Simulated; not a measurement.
An input:

```yaml
crystal:
  lattice:
    - [4.4128296545, 0.0, 0.0]
    - [-2.2064148273, 3.8216225834, 0.0]
    - [0.0, 0.0, 2.6196505261]
  atoms:
    - { symbol: Pd, position: [0.0, 1.0, 1.0] }
    - { symbol: Pd, position: [0.3333333333, 0.6666666667, 0.5] }
    - { symbol: Pd, position: [0.6666666667, 0.3333333333, 0.5] }
hamiltonian:
  xc: blyp
  pseudopotentials:
    kind: paw
    paw:
      Pd: "pseudopotentials/Pd.paw"
basis:
  ecutwfc: 420
  fft_grid_basis: typed
kpoints:
  mp_grid: { grid: [9, 9, 13], shift: [0, 0, 0] }
magnetization:
  spin_polarized: false
scf:
  occupations: { method: fermi_dirac, width: 0.1 }
  lower_state_search: "off"
output:
  stress: true
  write_density: true
  write_potential: true
  elf: true
  volumetric_format: npy
```

and its output:

```
Engine: dft, aarch64-unknown-linux-gnu
Pseudopotentials: kind: paw
Pseudopotential: Pd, paw, valence charge 18, recommended cutoff 420 eV (normal) 
Functional definition: BLYP
  parameter beta = 0.0042
  parameter a = 0.04918
  parameter b = 0.132
  parameter c = 0.2533
  parameter d = 0.349
  exchange = b88_x(beta = beta)
  correlation = lyp_c(a = a, b = b, c = c, d = d)
Crystal: 3 atoms, lattice volume = 44.178 Å³
Basis set: ecut = 420 eV, 879 PW (Γ), exchange–correlation on 60×60×36 points (8 copies of the dense FFT grid, shifted against one another)
Bands: 33, of which v1, the nominal top of the filled ones, is band 27 counted from 1 (26 counted from 0)
Symmetry: 24 space group operations
Space group: P6/mmm (ITA 191), of the structure as read, at distance tolerance 3.5e-5 Å
k-points: 84 of 1053
Non-local potential: Pd, projectors of the file, l = 0: 2, l = 1: 2, l = 2: 2, l = 3: 1
PAW form: soft (Blöchl's): semilocal exchange-correlation on the pseudo side does not see the compensation charge
PAW frozen core: Pd, regenerated for the run's functional, and the local potential with it (the file was generated under x = pbe(κ = 0.804, μ = 0.2195149727645171), c = pbe(β = 0.06672455060314922))
PAW one-centre angular grid: Pd, 590 points (default); XC on 64 Gauss nodes
Initial density: superposition of atomic densities (neutral atoms: chi_scale 0, normalization atom), corrected by the library's trained network
Initial wavefunctions: pseudopotential atomic-orbital guess
Functional: x = b88, c = lyp
SCF iter   1: F=—  HF=-20962.273067 eV  |F-HF|=—  |Δ(HF+E_count)|=         —  Δρ=1.81e-2  dr2=1.58e-1  ethr=1.77e-3  ⟨swp⟩=5.3  Hψ=11003  notcnv=0  defer=24
SCF iter   2: F=—  HF=-20962.251003 eV  |F-HF|=—  |Δ(HF+E_count)|=   2.21e-2  Δρ=1.00e-2  dr2=5.63e-2  ethr=2.92e-4  ⟨swp⟩=1.0  Hψ=3444  notcnv=0  defer=31
SCF iter   3: F=—  HF=-20962.242067 eV  |F-HF|=—  |Δ(HF+E_count)|=   8.94e-3  Δρ=1.89e-3  dr2=1.51e-3  ethr=1.04e-4  ⟨swp⟩=2.4  Hψ=3794  notcnv=0  defer=31
SCF iter   4: F=—  HF=-20962.241822 eV  |F-HF|=—  |Δ(HF+E_count)|=   2.45e-4  Δρ=4.47e-4  dr2=8.26e-5  ethr=2.79e-6  ⟨swp⟩=2.1  Hψ=3995  notcnv=0  defer=31
SCF iter   5: F=—  HF=-20962.241889 eV  |F-HF|=—  |Δ(HF+E_count)|=   6.69e-5  Δρ=8.51e-5  dr2=1.27e-6  ethr=1.53e-7  ⟨swp⟩=1.2  Hψ=2776  notcnv=0  defer=31
SCF iter   6: F=—  HF=-20962.241890 eV  |F-HF|=—  |Δ(HF+E_count)|=   1.16e-6  Δρ=2.09e-5  dr2=1.02e-7  ethr=1.85e-10  ⟨swp⟩=11.1  Hψ=18869  notcnv=0
SCF iter   7: F=-20962.241890 eV  HF=-20962.241890 eV  |F-HF|=1.92e-9  |Δ(HF+E_count)|=   1.69e-8  Δρ=2.27e-6  dr2=8.30e-10  ethr=1.85e-10  ⟨swp⟩=7.0  Hψ=14863  notcnv=0
SCF 1 converged in 7 iterations: F = -20962.241890 eV  dr2 = 8.30e-10
SCF converged after 7 iterations
Free energy (F): -20962.241890 eV
Harris-Foulkes:  -20962.241890 eV  (|F-HF|=1.92e-9)
Internal energy: -20962.069371 eV  (E = F + TS)
E sigma→0 (E₀):  -20962.155630 eV
Entropy (-TS):   -0.172520 eV (-57.507 meV/atom)
Fermi energy:    20.367967 eV
--- Per-component energies (eV) ---
  E_band       = -378.578288
  E_kinetic    = 1548.134599
  E_local      = -5275.047522  (includes V_loc(G=0)·N_el)
  E_nonlocal   = 648.317787
  E_hartree    = 2154.455568
  E_xc         = -499.347992
  E_vxc        = -625.639676  (∫ρ·V_xc dr)
  E_paw        = -11305.017665  (= ΣΔE_a)
  E_vpaw       = -983.254171  (= ΣTr[D̂ρ^β])
  E_aug_tail   = 0.000532  (compensation charges beyond the density's cutoff)
  E_ewald      = -8233.825162
  E_core_change = 0.260483  (= ΣΔE_core)
  E_smearing   = -0.172520  (= −TS)
  E_closure    = 0.000000  (closes the sum)
  Σ components = -20962.241890   (vs F -20962.241890, Δ=0.00e0)
--- Stress (GPa, compression-positive) ---
       23.118268      -0.000000       0.000000
       -0.000000      23.118268       0.000000
        0.000000       0.000000      23.488065
  P = ⅓ Tr σ = 23.2415 GPa (232.415 kbar)
--- Band table (eV; the first three rows and the last of 84) ---
  k-point 0: bands = ["-63.7985", "-63.7212", "-63.5160", "-29.6648", "-29.6648", "-29.3955", "-29.3955", "-29.3366", "-29.2647", "-29.1543", "-29.1543", "-29.1352", "13.3479", "15.1251", "16.6430", "17.0372", "17.1076", "17.1076", "17.1609", "17.1609", "17.9510", "17.9510", "18.7258", "18.7258", "18.8602", "18.8602", "20.4871", "20.4871", "28.0970", "28.0970", "28.1395", "28.1395", "28.5954"]
  k-point 1: bands = ["-63.7964", "-63.7192", "-63.5141", "-29.6626", "-29.6626", "-29.3911", "-29.3911", "-29.3577", "-29.2851", "-29.1569", "-29.1548", "-29.1548", "13.5053", "15.2744", "16.8453", "17.0079", "17.0079", "17.0701", "17.0701", "17.1858", "17.8465", "17.8465", "18.8333", "18.8333", "18.8688", "18.8688", "20.4170", "20.4170", "28.2900", "28.2900", "28.2925", "28.2925", "28.6291"]
  k-point 2: bands = ["-63.7905", "-63.7138", "-63.5088", "-29.6563", "-29.6563", "-29.4157", "-29.3787", "-29.3787", "-29.3416", "-29.2168", "-29.1564", "-29.1564", "13.9475", "15.6954", "16.6897", "16.6897", "16.8266", "16.8266", "17.4300", "17.6367", "17.7504", "17.7504", "18.7357", "18.7357", "19.1267", "19.1267", "20.2661", "20.2661", "28.6994", "28.6994", "28.7425", "28.8287", "28.8287"]
  k-point 83: bands = ["-63.7246", "-63.7246", "-63.4829", "-29.7033", "-29.6605", "-29.6605", "-29.4679", "-29.4679", "-29.4601", "-29.2711", "-29.1661", "-29.1661", "15.0362", "16.2420", "16.2420", "16.2750", "16.6068", "16.6068", "17.4200", "17.4200", "18.3998", "18.3998", "18.5721", "20.3494", "20.4102", "20.7793", "20.7793", "23.2373", "25.2250", "25.2250", "28.3364", "28.3364", "28.8915"]
```

Timing: the BLYP equation of state behind this (3 atoms in its input) took 4.9 s of wall time on 2 threads (processor not recorded). The program was a development build.
